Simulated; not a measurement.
Level: r2SCAN, no spin polarisation; 500 eV; 6×6×5 (shifted by 0.5, 0.5, 0.5 steps) mesh; fermi-dirac occupations (width 0.0328 eV); the program, fixed geometry.

Computed maps in the lattice plane spanned by a (left to right, 3.72 Å, 11 points from zero) and b (bottom to top, 3.71 Å, 11 points from zero), 61° apart, at height 0.497 along c. The fields are smooth PAW ones with compensation charges, not the true ones near nuclei.

Valence density. Digits on a logarithmic scale: 0 up to 0.03 e/Å³, each further digit a factor of 1.6, 9 from 1.3 e/Å³ up:
```
44456777654
44456666665
55556643466
66666763367
77667776467
77646777667
67632576666
56653466655
45666666544
44567776544
34456776654
```

Question: The cell is YSi$_{2}$. Which atoms lie within 0.2 Å of this plane, and where (fractions of a and b)?

Answer: Si at (0.34, 0.33), Si at (0.67, 0.67). The whole cell:
```
Y Si
1.0
     1.88226    3.20911    0.01604
    -1.87219    3.20330    0.01746
    -0.00154    0.02102    4.00489
Y Si
1 2
Direct
  0.98759 0.02434 0.00830
  0.34246 0.33132 0.49691
  0.67085 0.66922 0.48714
```

Origin: a known structure type with other elements, at an estimated volume, so it need not be a known compound. Caveats: the k mesh is coarse if the cell is a metal; atoms or cell far from equilibrium.

The run behind this (3 atoms in its input) took 86 s on one thread (processor not recorded). Launch command: `dft run input.yaml --threads 1 --pin off --max-ram 2560MiB --backend cpu --events-out ev --progress --plain --runs-dir out`. The program was a development build.
